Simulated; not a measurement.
A generator proposed this cell of LiSb3.

```
Li Sb
1.0
     5.43213    0.00000    0.00000
    -2.71607    4.70436    0.00000
     0.00000    0.00000    3.48799
Li Sb
1 3
Direct
  0.00000 0.00000 0.50000
  0.33333 0.00000 0.00000
  0.00000 0.33333 0.00000
  0.66667 0.66667 0.00000
```

All numbers below come from an electronic-structure code, DFT PBE+D3(BJ), scalar-relativistic, plane waves, PAW. Plane waves to 420 eV, a k mesh through Γ of 6×6×6 on the computed 4-atom cell and Gaussian smearing (0.10 eV); no spin polarisation.

Energies over the elements count from the elements' standard structures at the same level, with no fitted energy shifts.

**Question.** What does a single point on this coarse mesh give?

**Answer.** The pressure is 8.3 GPa (the mean over three directions, positive in compression), the largest force is 1.27 eV/Å, and the energy is +0.19 eV/atom against the elements. The shortest distance is 2.51 Å.

**Question.** How much does it gain on relaxing, and where does it end?

**Answer.** Relaxing gains about 0.31 eV/atom (the start's value is from the coarse mesh, so the gain is rough) in 15 ionic steps and ends at −0.13 eV/atom on the finer mesh. The symmetry stays P-62m (No. 189). The volume per atom grows by 10.1 %, from 22.3 to 24.5 Å³. The shortest distance goes from 2.51 Å (Li–Sb) to 2.93 Å (Li–Sb). The ratio c/a of the conventional cell changes by a factor of 0.80. Conventional cell: a = 6.042 Å, c = 3.103 Å. Li has 6 Sb at 2.93 Å and 2 Li at 3.10 Å; Sb has 2 Li at 2.93 Å and 6 Sb at 3.10–3.16 Å.

The last run used a 12×12×16 mesh (in the run's order of axes) for its 4-atom cell and Gaussian smearing of 0.10 eV. Spin–orbit coupling, which can matter for Sb, is left out. The relaxation can't lower the symmetry of the start. A structure relaxed within its symmetry needn't be a true minimum.

Wall time of the runs with 4 atoms in the input, where recorded: PBE+D3(BJ) single point, 2.8 s; PBE+D3(BJ) cell relaxation (2 runs), 29 s to 2.4 min each. They ran on one thread of Intel Xeon 6975P-C (Granite Rapids). Launch command: `dft run input.yaml --threads 1 --pin off --max-ram 2048MiB --backend cpu --events-out ev --progress --plain --runs-dir out`. This isn't a like-for-like benchmark. The hosts were shared, so the times are rough. The program was a development build.
